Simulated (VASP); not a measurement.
# CsSnI₃: Mössbauer parameters, 2 variants

CsSnI₃, P4mm (no. 99), 5 atoms in the cell. PBE, Moessbauer parameters; PAW potentials Cs_sv, I, Sn_d (PBE set).

| Cell | Quadrupole splitting of Sn (mm/s) | Time (s) |
|---|---|---|
| last atom moved along z (Å) = 0.05 | 0.024 | 13 |
| last atom moved along z (Å) = 0.1 | 0.092 | 14 |

## Input of the first row

INCAR:
```
ALGO = Normal
EDIFF = 1E-7
ENCUT = 400
GGA = PE
ISMEAR = 0
KPAR = 4
LASPH = True
LCHARG = False
LEFG = True
LREAL = False
LWAVE = False
NELM = 120
PREC = Accurate
QUAD_EFG = -3.43 -696 -132
SIGMA = 0.02
```

KPOINTS:
```
k-points
0
Gamma
  4 4 4
```

POSCAR:
```
CsSnI3
1.0
    6.2057000000      0.0000000000      0.0000000000
    0.0000000000      6.2057000000      0.0000000000
    0.0000000000      0.0000000000      6.2057000000
Cs I Sn
1 3 1
Direct
    0.0000000000      0.0000000000      0.0000000000
    0.5000000000      0.5000000000      0.0000000000
    0.5000000000      0.0000000000      0.5000000000
    0.0000000000      0.5000000000      0.5000000000
    0.5000000000      0.5000000000      0.5080571088
```

Commands:
```
cat potpaw_PBE.64/Cs_sv/POTCAR potpaw_PBE.64/I/POTCAR potpaw_PBE.64/Sn_d/POTCAR > POTCAR
mpirun -np 4 vasp_std > vasp.out
```

VASP 6.6.1 took 13 s on 4 cores (Intel Xeon 6975P-C (Granite Rapids)), a shared host.
